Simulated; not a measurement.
Antifluorite Na₂Se, relaxed with r2SCAN: the symmetry is Fm-3m (No. 225, cubic); conventional cell a = 6.782 Å, 26.00 Å³ an atom. Se has 8 Na at 2.94 Å; Na has 4 Se at 2.94 Å. The cell was then strained (x, y and z are the cube axes), with the atoms relaxed again; stress is positive in compression. Calculated for a static, non-magnetic cell.

- Uniaxial -0.94 % along x, other directions held: r2SCAN's stress changes by +0.46 GPa along the strain and +0.15 GPa across it.
- Isotropic -0.71 % on every length: the pressure changes by +0.59 GPa, and the HSE06 gap (Γ) goes from 3.004 to 3.072 eV.

Q: Estimate C₁₁, C₁₂ and the bulk modulus from the uniaxial step.

A: With compression positive, C₁₁ ≈ −Δσ∥/ε = (-0.46)/(-0.0094) = 49 GPa and C₁₂ ≈ (-0.15)/(-0.0094) = 16 GPa; B = (C₁₁ + 2C₁₂)/3 = 27 GPa. A one-sided step carries third-order terms: it reads high by some per cent.

Q: What bulk modulus does the isotropic step give?

A: Δ ln V = 3 ln(0.9929) = -0.0214, so B ≈ −ΔP/Δ ln V = 28 GPa, against 27 GPa from C₁₁ and C₁₂; one-sided steps of finite size carry third-order terms.

Q: Give the volume deformation potential of that gap and its pressure coefficient.

A: a_V = ΔE_g/Δ ln V = (+0.068)/(-0.0214) = -3.18 eV; dE_g/dP = −a_V/B = +115 meV/GPa, with HSE06's gap and r2SCAN's modulus.

The runs are scalar-relativistic, without spin-orbit coupling.

The meshes of the hybrids are coarse, so their gaps aren't converged to the digits shown.

Wall-clock times with 3 atoms in the input: r2SCAN single point (3 runs), 2.8 to 9.8 s each; HSE06 single point (2 runs), 21 to 94 s each. They ran on 2 to 4 threads (processor not recorded). This isn't a like-for-like benchmark. The program was a development build.
